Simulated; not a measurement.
# ScAs: a single-point run

Wanted: a converged single-point run for ScAs, and a check of what comes out. The structure is shown as the input types it.

Method: DFT, PBEsol, PAW with the program's default frozen-core files, scalar-relativistic.

## (1) The system as given

It takes space group Fm-3m (No. 225, cubic). The conventional cell has a = 5.411 Å, b = 5.411 Å, c = 5.411 Å, α = 90.00°, β = 90.00°, γ = 90.00°. Sc (site symmetry m-3m) is surrounded by 6 As at 2.71 Å. As (site symmetry m-3m) is surrounded by 6 Sc at 2.71 Å.

Coordinates:

```
CELL_PARAMETERS angstrom
0.00000 2.70528 2.70528
2.70528 0.00000 2.70528
2.70528 2.70528 0.00000
ATOMIC_POSITIONS crystal
Sc 0.00000 0.00000 0.00000
As 0.50000 0.50000 0.50000
```

## (2) Running it

Contents of input.yaml:

```yaml
crystal:
  lattice:
    - [0.0, 2.7052838296, 2.7052838296]
    - [2.7052838296, 0.0, 2.7052838296]
    - [2.7052838296, 2.7052838296, 0.0]
  atoms:
    - { symbol: Sc, position: [0.0, 0.0, 0.0] }
    - { symbol: As, position: [0.5, 0.5, 0.5] }
kpoints:
  mp_grid: { grid: [13, 13, 13] }
scf:
  occupations: { method: fermi_dirac, width: 0.05 }
  max_iter: 100
hamiltonian:
  xc: pbesol
  pseudopotentials: { kind: paw }
output:
  forces: true
  stress: true
  eigenvalues: true
  populations: true
total_charge: -4
```

On the command line:

```bash
$ dft run input.yaml --threads 1 --pin off --max-ram 2048MiB --backend cpu --events-out ev --progress --plain --runs-dir out
```

Q: Will this input give a usable result? If not, why, and what should change?

This run ends as converged. It gives a pressure of -58 GPa, which is large.

Look at the input: total_charge is -4. The net charge is not the one intended, so the run treats another number of electrons.

To check: delete total_charge (the default then holds).

Cost: of two timed runs behind this (inputs of 2 atoms), the shorter took 3.5 s of wall time and the longer 7.1 s, on one thread of Arm Neoverse V2. The hosts were shared, and the program was a development build.
